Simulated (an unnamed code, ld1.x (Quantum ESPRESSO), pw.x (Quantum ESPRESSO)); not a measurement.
## pw.x on bcc Ni: one setting changed

Potential: ultrasoft, ld1.x (Quantum ESPRESSO) 7.5, PBE; core [Ar], reference 3d8 4s2 4p0; waves: 4s (bound): rcut 1.80, rcutus 2.05 bohr; 4s channel at 0.05 Ry: rcut 1.80, rcutus 2.05 bohr; 4p (bound, empty): rcut 2.30, rcutus 2.85 bohr; 4p channel at 0.25 Ry: rcut 2.30, rcutus 2.85 bohr; 3d (bound): rcut 1.20, rcutus 1.50 bohr; 3d channel at 0.55 Ry: rcut 1.20, rcutus 1.50 bohr; local part: all-electron potential smoothed inside 2.55 bohr (lloc = -1); core correction: none; augmentation: built from norm-conserving waves at rcut, not smoothed further.

The reference run (k-mesh 16³, cutoffs 100/800 Ry, Fermi–Dirac 0.01 Ry, mixing_beta 0.4, conv_thr 1e-9, no spin) gives 1.41 GPa at 10.983 Å³/atom, where all-electron LAPW gives -0.48 GPa. This run, with its own iteration cap, changes degauss to 0, a wrong or extreme entry chosen on purpose.

```
&control
  calculation='scf', prefix='x', pseudo_dir='./', outdir='./tmp', tstress=.true., disk_io='none'
/
&system
  ibrav=0, nat=1, ntyp=1, ecutwfc=100, ecutrho=800, nbnd=12,
  occupations='smearing', smearing='fd', degauss=0
/
&electrons
  conv_thr=1e-09, mixing_beta=0.4, electron_maxstep=70
/
ATOMIC_SPECIES
Ni 1.0 Ni.UPF
CELL_PARAMETERS angstrom
  -1.40029756 1.40029756 1.40029756
  1.40029756 -1.40029756 1.40029756
  1.40029756 1.40029756 -1.40029756
ATOMIC_POSITIONS crystal
Ni 0.0000 0.0000 0.0000
K_POINTS automatic
16 16 16 0 0 0
```

```bash
pw.x < Ni.scf.in > Ni.scf.out
```

Problem. How does the run end?

Solution. It stops with "set_occupations: smearing requires a value for gaussian broadening (degauss)".

```
Error in routine  set_occupations (1):
      smearing requires a value for gaussian broadening (degauss)
```

Cost: one of the runs behind this took 1.8 s of wall time on one thread of Arm Neoverse V1. The host was shared with other jobs.
